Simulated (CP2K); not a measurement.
A run of CP2K 2026.2:

Contents of sns_scf.inp:

```
&GLOBAL
  PROJECT sns_scf
  RUN_TYPE ENERGY_FORCE
  PRINT_LEVEL LOW
&END GLOBAL
&FORCE_EVAL
  METHOD QS
  STRESS_TENSOR ANALYTICAL
  &DFT
    BASIS_SET_FILE_NAME BASIS_MOLOPT_UZH
    POTENTIAL_FILE_NAME POTENTIAL_UZH
    &MGRID
      CUTOFF 600
      REL_CUTOFF 60
      NGRIDS 4
    &END MGRID
    &QS
      METHOD GPW
      EPS_DEFAULT 1.0E-9
    &END QS
    &KPOINTS
      SCHEME MONKHORST-PACK 7 7 7
      GAMMA_CENTERED T
      SYMMETRY T
      SYMMETRY_BACKEND SPGLIB
    &END KPOINTS
    &SCF
      SCF_GUESS ATOMIC
      EPS_SCF 1.0E-6
      MAX_SCF 100
      ADDED_MOS 10
      CHOLESKY OFF
      EPS_EIGVAL 1.0E-7
      &DIAGONALIZATION ON
        ALGORITHM STANDARD
      &END DIAGONALIZATION
      &MIXING ON
        METHOD BROYDEN_MIXING
        ALPHA 0.4
        BETA 1.5
        NBUFFER 8
      &END MIXING
      &SMEAR ON
        METHOD FERMI_DIRAC
        ELECTRONIC_TEMPERATURE [K] 580.226
      &END SMEAR
    &END SCF
    &XC
      &XC_FUNCTIONAL PBE
      &END XC_FUNCTIONAL
    &END XC
    &PRINT
      &KPOINTS ON
      &END KPOINTS
      &MULLIKEN ON
      &END MULLIKEN
      &MO ON
        ENERGIES T
        OCCUPATION_NUMBERS T
        &EACH
          QS_SCF 0
        &END EACH
        ADD_LAST NUMERIC
      &END MO
      &LOWDIN ON
      &END LOWDIN
      &HIRSHFELD ON
        SHAPE_FUNCTION DENSITY
      &END HIRSHFELD
    &END PRINT
  &END DFT
  &SUBSYS
    &CELL
      A 3.6631762100 0.0000000000 0.0000000000
      B 0.0000000000 3.6631762100 0.0000000000
      C 0.0000000000 0.0000000000 3.6631762100
      PERIODIC XYZ
    &END CELL
    &COORD
      SCALED
      Sn  0.0000000000 0.0000000000 0.0000000000
      S   0.5000000000 0.5000000000 0.5000000000
    &END COORD
    &KIND Sn
      BASIS_SET TZVP-MOLOPT-PBE-GTH-q14
      POTENTIAL GTH-PBE-q14
    &END KIND
    &KIND S
      BASIS_SET TZVP-MOLOPT-PBE-GTH-q6
      POTENTIAL GTH-PBE-q6
    &END KIND
    &PRINT
      &ATOMIC_COORDINATES ON
      &END ATOMIC_COORDINATES
      &CELL ON
      &END CELL
    &END PRINT
  &END SUBSYS
  &PRINT
    &FORCES ON
    &END FORCES
    &STRESS_TENSOR ON
    &END STRESS_TENSOR
  &END PRINT
&END FORCE_EVAL
```

Potentials or basis: POTENTIAL_UZH Sn GTH-PBE-q14, S GTH-PBE-q6; TZVP-MOLOPT-PBE-GTH basis.

Run with:

```bash
$ OMP_NUM_THREADS=1 cp2k.psmp -i sns_scf.inp -o sns_scf.out
```

Hardware: 1 thread of Arm Neoverse V2, on a shared host.

Problem. How long does it take, and how much memory?

Solution. Run time: 23 s on 1 thread of Arm Neoverse V2, with other jobs on the host, peak memory 0.3 GiB. Counts: scf iterations 14, k points 20, basis 51, bands 20, force evaluations 1.
